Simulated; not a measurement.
Computed with DFT PBE, scalar-relativistic, plane waves, PAW, and for the lanthanide a 4f-in-core norm-conserving potential. Each cell gets a short relaxation within its symmetry: 770 eV, a coarse mesh through Γ, smearing of 0.2 eV, at most 16 steps to 0.08 eV/Å and 0.8 GPa. No spin polarisation. Energies are free energies per atom, good to about 0.1 eV/atom between metallic cells, end volumes are rough, and groups of ends are read at 0.1 Å.

Two trial cells of ErTl2Cl2, not yet relaxed:

A.

```
Er Tl Cl
1.0
     4.63253    0.00000    0.00000
     0.00000    4.63253    0.00000
     0.00000    0.00000    7.96555
Er Tl Cl
1 2 2
Direct
  0.50000 0.50000 0.00000
  0.00000 0.00000 0.76275
  0.00000 0.00000 0.23725
  0.50000 0.00000 0.50000
  0.00000 0.50000 0.50000
```

B.

```
Er Tl Cl
1.0
     5.11613    0.00000    0.00000
     0.00000    5.11613    0.00000
     0.00000    0.00000    6.72209
Er Tl Cl
1 2 2
Cartesian
  2.5581 2.5581 0.4863
  0.0000 0.0000 2.8136
  2.5581 2.5581 3.5967
  2.5581 0.0000 2.1390
  0.0000 2.5581 2.1390
```

Question: Does the order of the two change on relaxation?

Answer: As given, A is lower by 0.15 eV/atom. Relaxed, B is lower by 0.72 eV/atom, so the order turns round. A goes from P4/mmm at 34.2 Å³/atom to P4/mmm at 29.8 Å³/atom and gains 0.09 eV/atom. B goes from P4mm at 35.2 Å³/atom to P4mm at 34.0 Å³/atom and gains 0.96 eV/atom. The closest pair in A goes from Tl–Cl at 3.12 Å to Tl–Cl at 3.00 Å. The closest pair in B goes from Tl–Cl at 2.65 Å to Er–Cl at 2.57 Å. At the end: counting Cl atoms around Er and Tl (those within 1.25 times the shortest such distance or 1.15 times the sum of covalent radii, 1.27 where that leaves under three; the shortest distance is added where it exceeds 1.18 times the sum of covalent radii), A has Er 8 from 4.2 Å, Tl 4 from 3.0 Å and B has Er 4, Tl 8 from 4.1 Å.

These runs have no spin–orbit coupling, which can matter for Tl.

The lanthanide is trivalent by construction, without f bands, f moments or other valences.

Timing: of two of the runs behind this (PBE cell relaxation; inputs of 5 atoms), the shorter took 55 s of wall time and the longer 73 s, on one thread of Arm Neoverse V2. Launch command: `dft run input.yaml --threads 1 --pin off --max-ram 2816MiB --backend cpu --events-out ev --progress --plain --runs-dir out`. The hosts were shared, and the program was a development build.
